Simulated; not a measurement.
All numbers below come from DFT PBE, scalar-relativistic, plane waves, PAW. Several structures of Na₂ZrO₂ were relaxed, and the powder pattern of one of them was computed from 10° to 70° in 2θ (λ = 1.5406 Å; lines under 1 % are left out).

Cu Kα1 powder pattern (kinematic, no thermal factors).
```
2θ (°)  relative intensity
 12.89                  46
 25.95                   8
 27.05                 100
 32.84                  83
 37.46                  74
 39.36                  26
 39.77                  12
 42.32                   8
 46.13                   8
 53.37                   2
 53.98                  25
 54.01                  23
 55.46                  36
 55.78                   5
 60.87                   4
 61.43                  18
 64.67                  24
 67.01                   4
 67.26                  12
 68.29                   1
 68.85                  17
```

Problem. Which structure gives it?
A. Space group Cmmm (No. 65), orthorhombic, a = 3.332 Å, b = 16.188 Å, c = 3.289 Å. Around Na lie 4 O at 2.39 Å, 4 Na at 3.29–3.33 Å and 4 Zr at 3.40 Å; Zr has 2 O at 1.98 Å, 4 Zr at 3.29–3.33 Å and 8 Na at 3.40 Å; O is surrounded by 1 Zr at 1.98 Å and 4 Na at 2.39 Å.
B. Space group P-3m1 (No. 164), trigonal, a = 3.207 Å, c = 8.898 Å. Na has 3 O at 2.48 Å, 6 Na at 3.21 Å and 3 Zr at 3.43 Å; Zr has 6 O at 2.23 Å, 6 Zr at 3.21 Å and 6 Na at 3.43 Å; O is surrounded by 3 Zr at 2.23 Å and 3 Na at 2.48 Å.
C. Space group I4/mmm (No. 139), tetragonal, a = 3.393 Å, c = 13.723 Å. Na is surrounded by 5 O at 2.42–2.45 Å, 4 Na at 3.09 Å, 4 Na at 3.39 Å and 4 Zr at 3.44 Å; around Zr lie 2 O at 1.98 Å, 4 Zr at 3.39 Å and 8 Na at 3.44 Å; O has 1 Zr at 1.98 Å and 5 Na at 2.42–2.45 Å.

Solution. C. Its strongest line, at 2θ = 27.05°, has d = λ/(2 sin θ) = 3.294 Å and is the (1 0 1) reflection of the conventional I4/mmm cell with a = 3.393 Å, c = 13.723 Å. The others have their strongest lines at 10.9° (A); 38.2° (B).

The cells needn't be stable.
